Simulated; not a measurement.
Method: DFT PBE, scalar-relativistic, plane waves, PAW. All cells share a 420 eV cutoff and Γ-centred k meshes spaced about 0.3 Å⁻¹ or finer (0.25 for metals, 2π included). No spin polarisation.

All energies are static (0 K, no zero-point motion).

Two relaxed structures of Sc3S5:

A.

```xyz
8
Lattice="5.8565 -2.5607 0.0000 5.8565 2.5607 0.0000 -5.4892 0.0000 5.9319" Properties=species:S:1:pos:R:3 pbc="T T T"
Sc    0.0000    0.0000    0.0000
Sc   -1.0440    0.0000    3.5992
Sc    7.2679    0.0000    2.3327
S     1.2103    0.0000    2.2589
S     5.0136    0.0000    3.6730
S     9.5617    0.0000    1.3310
S    -3.3378    0.0000    4.6009
S     5.8565    0.0000    0.0000
```

B.

```xyz
8
Lattice="1.8701 1.0797 15.7355 -1.8701 1.0797 15.7355 0.0000 -2.1594 15.7355" Properties=species:S:1:pos:R:3 pbc="T T T"
Sc    0.0000    0.0000   14.0340
Sc    0.0000    0.0000   33.1723
Sc    0.0000    0.0000   23.6032
S     0.0000    0.0000   28.5531
S     0.0000    0.0000   18.6533
S     0.0000    0.0000    0.0000
S     0.0000    0.0000    9.2302
S     0.0000    0.0000   37.9762
```

Problem. Which form is favoured at zero pressure, and by what margin per atom?

Solution. They are level within the accuracy (5 meV/atom apart, with A the lower in these runs). A has space group C2/m (No. 12), 22.2 Å³/atom and no gap on its mesh; B has space group R-3m (No. 166), 23.8 Å³/atom and no gap. Counting S atoms around Sc (those within 1.25 times the shortest such distance or 1.15 times the sum of covalent radii, 1.27 where that leaves under three; a plus sign parts nearer from farther groups; a slash parts the counts of unlike sites), A has Sc 6 and B has Sc 3+3/6. Both come from trial cells of a structure search, whose lowest cell (Cmcm, 23.3 Å³/atom) lies 34 meV/atom below the lower of the two.

The k mesh leaves some 4 meV/atom of noise in the energy of each metallic cell. Weakly bound directions are ill-defined at this level, which has no dispersion term (R-3m), and this can change margins and order among such cells. In C2/m, R-3m an odd number of electrons in the primitive cell allows no gap without spin; a larger cell or a magnetic state could open one. Trial moments fell under 0.15 μB along the way in C2/m and R-3m; another start might hold them. Cells relaxed within their symmetry can be saddle points. Some candidate types were left out of the draw beforehand, so a known form may be missing.

Wall times, where recorded: PBE single point (2 runs, 8 atoms), 45 to 57 s each; PBE cell relaxation (3 runs, 8 to 16 atoms), 4 to 15 min each. They ran on one thread of Arm Neoverse V1. Launch command: `dft run input.yaml --threads 1 --pin off --max-ram 2560MiB --backend cpu --events-out ev --progress --plain --runs-dir out`. Each time covers all that its run computed. The hosts were shared, and the program was a development build.
